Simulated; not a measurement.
## CsIrF6, settings compared

Run with:

```bash
dft run input.yaml --threads 1 --pin off --max-ram 2560MiB --backend cpu --events-out ev --progress --plain --runs-dir out
```

input.yaml:

```yaml
crystal:
  lattice:
    - [3.993419, 2.305606, 2.759573]
    - [-3.993419, 2.305606, 2.759573]
    - [0.0, -4.611201, 2.759573]
  atoms:
    - { symbol: F, position: [0.1926, 0.9201, 0.2905] }
    - { symbol: F, position: [0.2905, 0.1926, 0.9201] }
    - { symbol: F, position: [0.9201, 0.2905, 0.1926] }
    - { symbol: F, position: [0.8074, 0.0799, 0.7095] }
    - { symbol: F, position: [0.7095, 0.8074, 0.0799] }
    - { symbol: F, position: [0.0799, 0.7095, 0.8074] }
    - { symbol: Ir, position: [0.0, 0.0, 0.0] }
    - { symbol: Cs, position: [0.5, 0.5, 0.5] }
  symmetry: { tolerance: 0.0003 }
kpoints:
  mp_grid: { grid: [4, 4, 4], shift: [0, 0, 0] }
magnetization:
  spin_polarized: false
scf:
  occupations: { method: methfessel_paxton, width: 0.0656 }
hamiltonian:
  pseudopotentials: { kind: paw }
  xc: pbe
basis:
  ecutwfc: 420
output:
  forces: true
  stress: true
  eigenvalues: true
```

Origin of the cell: a known structure type with other elements, at an estimated volume, so it need not be a known compound.

Output of this run (shortened):

```
SCF iter   1: F=—  HF=-22455.026198 eV  Δρ=1.50e-3  dr2=1.09e-3  defer=7
SCF iter   2: F=—  HF=-22455.032727 eV  S|Δr|=    0.00e0  Δρ=6.10e-3  dr2=1.86e-2  defer=20
SCF iter   3: F=—  HF=-22455.031298 eV  S|Δr|=    0.00e0  Δρ=2.39e-3  dr2=2.98e-3  defer=20
SCF iter   4: F=—  HF=-22455.031059 eV  S|Δr|=    0.00e0  Δρ=4.50e-4  dr2=3.77e-4  defer=20
SCF iter   5: F=—  HF=-22455.031047 eV  S|Δr|=    0.00e0  Δρ=3.66e-4  dr2=3.08e-4  defer=20
SCF iter   6: F=—  HF=-22455.031039 eV  S|Δr|=    0.00e0  Δρ=3.40e-4  dr2=2.52e-4  defer=20
SCF iter   7: F=—  HF=-22455.031001 eV  S|Δr|=    0.00e0  Δρ=1.33e-4  dr2=2.81e-5  defer=20
SCF iter   8: F=—  HF=-22455.031099 eV  S|Δr|=    0.00e0  Δρ=2.02e-5  dr2=4.32e-7  defer=20
SCF iter   9: F=-22455.031099 eV  HF=-22455.031099 eV  S|Δr|=    0.00e0  Δρ=5.05e-6  dr2=2.91e-8
SCF 1 converged in 9 iterations: F = -22455.031099 eV  dr2 = 2.91e-8
SCF converged after 9 iterations
Stability not checked: this state was not tested for a lower state beside it, because cold or Methfessel-Paxton smearing, or corrected tetrahedra, fill the levels in a way that the test cannot read (fill_not_monotonic; […]
Free energy (F): -22455.031099 eV
Harris-Foulkes:  -22455.031099 eV  (|F-HF|=8.90e-9)
Internal energy: -22455.018478 eV  (E = F + TS)
E sigma→0 (E₀):  -22455.027944 eV
Entropy (-TS):   -0.012621 eV (-1.578 meV/atom)
Fermi energy:    2.672189 eV
--- Per-component energies (eV) ---
  E_band       = -811.535287
  E_kinetic    = 1991.489811
  E_local      = -8103.486041  (includes V_loc(G=0)·N_el)
  E_nonlocal   = 543.423332
  E_hartree    = 3216.879999
  E_xc         = -915.059739
  E_vxc        = -1031.994088  (∫ρ·V_xc dr)
  E_paw        = -15490.313755  (= ΣΔE_a)
  E_vpaw       = -644.730943  (= ΣTr[D̂ρ^β])
  E_aug_tail   = 0.012193  (compensation charges beyond the density's cutoff)
  E_ewald      = -3697.964278
  E_smearing   = -0.012621  (= −TS)
  Σ components = -22455.031099   (vs F -22455.031099, Δ=0.00e0)
--- Forces (eV/Å), atoms counted from 1 ---
  atom   1  F      0.248951    -0.244987     0.229830
[… 2 lines left out …]
  atom   4  F     -0.248951     0.244987    -0.229830
  atom   5  F     -0.087690    -0.338092    -0.229829
  atom   6  F      0.336641     0.093104    -0.229830
  atom   7  Ir     0.000000     0.000000    -0.000000
  atom   8  Cs     0.000000    -0.000000    -0.000000
  max |Σ_I F_I| component: 1.25e-16 eV/Å
--- Stress (GPa, compression-positive) ---
        1.973229      -0.000000       0.000000
        0.000000       1.973229      -0.000000
       -0.000000      -0.000000       1.689263
  P = ⅓ Tr σ = 1.8786 GPa (18.786 kbar)
```

The same input was run again with these changes:

1. `scf.initial_density.chi_scale` default → 0.3; `scf.n_extra_bands` default → 4
2. `scf.mixing.algorithm` default → broyden; `scf.mixing.beta` default → 0.7; `scf.mixing.ndim` default → 2
3. `kpoints.mp_grid.grid` [4, 4, 4] → [2, 2, 2]; `basis.ecutrho_ratio` default → 4
4. `hamiltonian.xc` pbe → revpbe; `kpoints.mp_grid.grid` [4, 4, 4] → [1, 1, 1]

```json
{"run": "base", "end": "converged", "SCF iterations": "9", "P (GPa)": "1.88", "max force component (eV/Å)": "0.338", "moment (μB)": "–", "ΔE(σ→0) (meV/atom)": "0"}
{"run": "1", "end": "converged", "SCF iterations": "17", "P (GPa)": "1.88", "max force component (eV/Å)": "0.338", "moment (μB)": "–", "ΔE(σ→0) (meV/atom)": "0.00"}
{"run": "2", "end": "converged", "SCF iterations": "20", "P (GPa)": "1.88", "max force component (eV/Å)": "0.338", "moment (μB)": "–", "ΔE(σ→0) (meV/atom)": "0.00"}
{"run": "3", "end": "converged", "SCF iterations": "10", "P (GPa)": "1.77", "max force component (eV/Å)": "0.337", "moment (μB)": "–", "ΔE(σ→0) (meV/atom)": "-5.69"}
{"run": "4", "end": "converged", "SCF iterations": "19", "P (GPa)": "4.62", "max force component (eV/Å)": "0.392", "moment (μB)": "–", "ΔE(σ→0) (meV/atom)": "–"}
```

Energies are compared only where functional, datasets, charge and starting cell are the same.

Not properties of the system: run 3 (too coarse or loose: `kpoints.mp_grid.grid` = [2, 2, 2]), run 4 (too coarse or loose: `kpoints.mp_grid.grid` = [1, 1, 1]).

Caveats of the base run: no moments, though an odd count or open d shells may carry them; no spin-orbit coupling, though heavy elements are present.

Run 3: the k mesh is coarse if the cell is a metal.
Run 4: forces of this functional can be a tenth off on datasets made under PBE; the k mesh is coarse if the cell is a metal.

Time of the base run: 4.8 s on 1 thread of Intel(R) Xeon(R) Platinum 8488C (Sapphire Rapids) (shared host), peak memory 0.51 GiB, from the program's own first density.
